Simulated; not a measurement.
All numbers below come from DFT PBE, scalar-relativistic, plane waves, PAW. All cells share a 420 eV cutoff and Γ-centred k meshes spaced at most about 0.3 Å⁻¹ (2π included). No spin polarisation.

All energies are static (0 K, no zero-point motion).

Two forms of Ga₂AsP were relaxed alike.

A. Space group R3m (No. 160), trigonal, a = 3.976 Å, c = 19.494 Å. Ga on its first site has 3 P at 2.42 Å and 1 As at 2.48 Å; Ga on its second site has 1 P at 2.39 Å and 3 As at 2.45 Å; P is surrounded by 4 Ga at 2.39–2.42 Å; As is surrounded by 4 Ga at 2.45–2.48 Å.

B. Space group P3m1 (No. 156), trigonal, a = 3.963 Å, c = 6.534 Å. Ga on its first site is surrounded by 3 P at 2.41 Å and 1 As at 2.49 Å; Ga on its second site is surrounded by 1 P at 2.40 Å and 3 As at 2.45 Å; P is surrounded by 4 Ga at 2.40–2.41 Å; As is surrounded by 4 Ga at 2.45–2.49 Å.

Question: Which is lower in energy, and by how much?

Answer: A is lower, by 11 meV/atom. A has P and As ordered on zinc blende sites, space group R3m (No. 160), 22.2 Å³/atom and a gap of 0.73 eV on its mesh; B has P and As ordered on wurtzite sites, space group P3m1 (No. 156), 22.2 Å³/atom and a gap of 0.71 eV. Origin: A, reached from a Materials Project cell; B, invented. Shaken at random and relaxed again, B came back.

Kohn–Sham gaps at this level usually fall short of measured ones. Cells without such a test can be saddle points.

The preference for the zinc blende arrangement, by 11 meV/atom, fits the behaviour of GaAs and GaP, both of which adopt that structure in bulk. Nearest-neighbour coordination and volume per atom are practically the same in the two forms, so the difference probably comes from the stacking. Wurtzite brings some cations and anions of successive layers closer together, which pays off electrostatically in strongly ionic compounds but too little in a largely covalent one such as this.

The bond lengths show how the two anions share one lattice. Ga–P bonds are shorter than Ga–As bonds because P is the smaller atom, yet within each form the three equivalent Ga–P bonds are longer than the single axial one, while for Ga–As the order is reversed. This suggests that the common basal plane stretches the phosphide layers and compresses the arsenide layers. The nearly equal gaps are in keeping with the similar local bonding. Whether either ordered form would survive against a random anion distribution or separation into GaAs and GaP remains open.
